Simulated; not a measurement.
**Energy, volume and coordination in Ge4S3**

The calculation used DFT PBE, scalar-relativistic, plane waves, PAW. Settings: cutoff 420 eV, Γ-centred meshes spaced at most about 0.3 Å⁻¹, and about 0.25 Å⁻¹ or finer for metals (2π included), Gaussian smearing. No spin polarisation.

Temperature and zero-point effects are left out. Rows are sorted by volume; energies count from the lowest form computed. Coordination counts S atoms around Ge (those within 1.25 times the shortest such distance or 1.15 times the sum of covalent radii; a plus sign parts nearer from farther groups; the shortest distance is added where it is long for a bond; a slash parts the counts of unlike sites). The table shows 5 of 6 forms computed.

```
row   form    source  atoms                  coordination  V (Å³/atom)  gap on mesh (eV)  ΔE (meV/atom)
  1   R-3m  invented      7  Ge 3 from 2.7 Å/6 from 2.7 Å         19.9                 0             65
  2  P-43m  invented      7                          Ge 3         21.8                 0              ?
  3  Pm-3m  invented      7  Ge 4 from 2.7 Å/6 from 2.7 Å         22.0                 0            125
  4   Pmm2  invented     14             Ge 2/8 from 3.9 Å         27.4                 0              0
  5   Amm2  invented      7                        Ge 1+1         39.6              1.62            107
```

The cell of row 2:

```
Ge S
1.0
     5.34027    0.00000    0.00000
     0.00000    5.34027    0.00000
     0.00000    0.00000    5.34027
Ge S
4 3
Direct
  0.69498 0.30502 0.30502
  0.30502 0.69498 0.30502
  0.30502 0.30502 0.69498
  0.69498 0.69498 0.69498
  0.00000 0.00000 0.50000
  0.50000 0.00000 0.00000
  0.00000 0.50000 0.00000
```

Question: Estimate the missing energy, and say where the row ranks.

Answer: 84 meV/atom, which puts it above row 1 and below row 5. Counting S atoms around Ge, row 2 has Ge 3 and the lowest form (row 4) has Ge 2/8 from 3.9 Å. The lowest form (row 4) holds Ge–Ge nets (shortest 2.44 Å); in row 2 the shortest Ge–Ge distance is 2.95 Å, near bonding range too.

An observed structure of this formula, if there is one, may be missing.

For metals, differences of a few meV/atom aren't resolved. Weakly bound directions are ill-defined at this level, which has no dispersion term (Pmm2, Amm2), and this can change margins and order among such cells. Kohn–Sham gaps at this level usually fall short of measured ones. Cells relaxed within their symmetry can be saddle points. Some types were kept out of the candidates beforehand, so the set may lack a known form.
